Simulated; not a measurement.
The calculation used DFT PBE, scalar-relativistic, plane waves, PAW. Settings of the last relaxation (4-atom cell): 420 eV, 14×14×14 k points, Gaussian smearing of 0.10 eV, collinear spin.

The zero of energy is the elements' standard structures at the same level (F₂ as a molecule); no fitted shifts are applied.

**Question.** Find a candidate cubic metal with formula ZrF₃, with a formation energy near −2.77 eV/atom and about 10 Å³ per atom, in a cell of 4 atoms.

**Answer.** ZrF₃, space group Pm-3m (No. 221). Zr has 12 F at 2.43 Å; F is surrounded by 4 Zr at 2.43 Å and 8 F at 2.43 Å.

Space group Pm-3m (No. 221). a = 3.435 Å, b = 3.435 Å, c = 3.435 Å, α = 90.00°, β = 90.00°, γ = 90.00°
```
atom  site  symmetry       x       y       z
  Zr    1a      m-3m  0.0000  0.0000  0.0000
   F    3c    4/mm.m  0.0000  0.5000  0.5000
```

| Property | Result |
| --- | --- |
| Volume per atom | 10.13 Å³ |
| Density | 6.07 g/cm³ |
| Energy over the elements | −2.77 eV/atom |
| Gap on the 14×14×14 mesh of the 4-atom cell | 0 eV (a metal) |
| Net moment per atom | 0.00 μB |
| Moment by site | all under 0.1 μB |

The cell was found from a structure generator's guess, not taken from experiment. Other answers may fit too; this one was computed.

Symmetry constrained the relaxation, so the result can be a saddle point. Site moments count only spheres around the atoms; the net moment includes the space between them.

Wall times with 4 atoms in the input, where recorded: PBE single point (2 runs), 0.58 to 1.6 s each; PBE cell relaxation (2 runs), 3.8 to 21 s each. They ran on one thread of AMD EPYC 9R45 (Zen 5). Launch command: `dft run input.yaml --threads 1 --pin off --max-ram 2048MiB --backend cpu --events-out ev --progress --plain --runs-dir out`. The times give a sense of scale, and aren't a controlled comparison. The hosts were shared, and the program was a development build.
